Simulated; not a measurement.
**Competing defect configurations in zincblende GaAs, charge 0**

Calculated with an electronic-structure code (density functional theory, PAW, plane waves); no spin–orbit coupling unless a column names it. Supercell Ga32As32, charge 0, a = 11.320 Å, b = 11.320 Å, c = 11.320 Å, α = 90.00°, β = 90.00°, γ = 90.00°, the single k point (¼, ¼, ¼) without its symmetry partners. All starts hold the same atoms, so total energies compare directly. Each was relaxed with PBEsol in a fixed cell.

Starts (places in fractions of the cell):
- start 1: Ga started on an As site and As started on a Ga site, 4.69 Å apart on the ideal sites at (0.625, 0.625, 0.625; 0.000, 0.500, 0.500)
- start 2: Ga started on an As site and As started on a Ga site, 2.45 Å apart on the ideal sites at (0.625, 0.625, 0.625; 0.500, 0.500, 0.500)
- start 3: Ga started on an As site and As started on a Ga site, 7.35 Å apart on the ideal sites at (0.625, 0.625, 0.625; 0.000, 0.000, 0.000)

Q: Which start is likely to end lowest, and by about how much?

A: PBEsol: start 2, by 1.32 eV over the next.

```tsv
start	PBEsol energy above the lowest (eV)	moment (μB; PBEsol)	nearest atoms at the end (Å)
start 1	1.32	0.0	Ga 2.34, Ga 2.34, Ga 2.35, Ga 2.35
start 2	0.00	0 (no spin)	Ga 2.39, Ga 2.39, Ga 2.39, As 2.45
start 3	1.44	0.0	Ga 2.35, Ga 2.35, Ga 2.35, Ga 2.36
```

By PBEsol the Boltzmann weight of the second against the lowest is about 2e-07 at 1000 K, before site counts and vibrations. These cells hold the atoms of the perfect crystal, which lies lower still; ends that have partly healed gain by that. Start 2 ran without spin and the others with it, so the order mixes two treatments.

Nearest atoms count from the first placed atom, else from the first vacant site. Each end is a point of small forces, not tested as a minimum, and a lower structure may exist that no start reached.

Time and hardware: 3 timed runs behind this (PBEsol relaxation; inputs of 64 atoms) took 3.9 to 13 s of wall time each, on one NVIDIA GB200 GPU, with 8 threads of Arm Neoverse V2. Launch command: `dft run in.yaml --threads 8 --pin off --max-ram 118750MiB --runs-dir r --events-out ev --progress --plain --backend cuda --devices 0, --max-vram 170GiB`. The hosts were shared, and the program was a development build.
